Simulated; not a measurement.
MgSe in the rocksalt structure, relaxed with r2SCAN in a PAW code. The symmetry is Fm-3m (No. 225, cubic); a = 5.473 Å in the conventional setting, 20.49 Å³ an atom. Mg has 6 Se at 2.74 Å; Se has 6 Mg at 2.74 Å.

The axes x, y and z are those of this cell:
```
CELL_PARAMETERS angstrom
0.00000 2.73627 2.73627
2.73627 0.00000 2.73627
2.73627 2.73627 0.00000
ATOMIC_POSITIONS crystal
Mg 0.00000 0.00000 0.00000
Se 0.50000 0.50000 0.50000
```

Unstrained: The PBE gap is indirect, 1.805 eV (Γ to X), below the direct gap of 2.529 eV at Γ. The r2SCAN gap is indirect, 2.477 eV (Γ to X), below the direct gap of 3.438 eV at Γ. With HSE06 the valence top lies at Γ and the conduction bottom at X, 2.656 eV higher; the smallest vertical gap, at Γ, is 3.525 eV. Meshes: PBE 8×8×8, r2SCAN 8×8×8, HSE06 6×6×6. Strains are changes of length per length, and xy shears are angles. After each strain the atoms were relaxed again with r2SCAN within the symmetry that the strain leaves, so tilts or polar shifts that break it weren't tested; points keep the names that they have in the unstrained zone. Spin-unpolarised throughout; all numbers are computed.

(1) For epitaxial -3.22 % in the xy plane, how far does the free direction move, and what happens to the gap?

(2) One strain changed the r2SCAN stress by xx -4.53, yy -4.53, zz -4.53 GPa (compression positive) and the gap by -0.138 eV (PBE), -0.144 eV (r2SCAN), -0.160 eV (HSE06). Which kind of strain was it, and roughly how large?

(3) One strain changed the r2SCAN stress by xx +0.15, yy +0.15, zz -0.11, xy +2.79 GPa (compression positive) and the gap by -0.369 eV (PBE), -0.392 eV (r2SCAN), -0.389 eV (HSE06). Which kind of strain was it, and roughly how large?

Answers

(1) The normal strain at zero normal stress is +2.02 %, 0.63 of the in-plane strain with the sign turned. PBE: the gap goes from 1.805 to 1.664 eV (-0.141 eV); with r2SCAN the top three valence levels at Γ, degenerate before, become 1+2 from the top over 231 meV. r2SCAN: the gap goes from 2.477 to 2.336 eV (-0.141 eV). HSE06: the gap goes from 2.656 to 2.504 eV (-0.152 eV).

(2) Isotropic +2.73 % on every length. The pattern of the stress gives the kind; the size needs the stiffness, so it is an estimate.

(3) Xy shear, engineering strain (angle) -5.72 %. The pattern of the stress gives the kind; the size needs the stiffness, so it is an estimate.

Spin-orbit coupling is left out.

The meshes of the hybrids are coarse, so their gaps aren't converged to the digits shown.

The splittings at Γ are without spin-orbit coupling, which regroups them where it is of like size or larger.

Wall times with 2 atoms in the input: PBE single point (4 runs), 0.67 to 1.3 s each; r2SCAN single point (4 runs), 1.3 to 2.6 s each; HSE06 single point (4 runs), 22 to 49 s each. They ran on 2 to 4 threads of Arm Neoverse V1 (where recorded). Launch command of the longest: `dft run input.yaml --threads 2 --pin off --max-ram 2211MiB --backend cpu --events-out ev --progress --plain --runs-dir out`. The times give a sense of scale, and aren't a controlled comparison. Some hosts were shared, so the times are rough. The program was a development build.
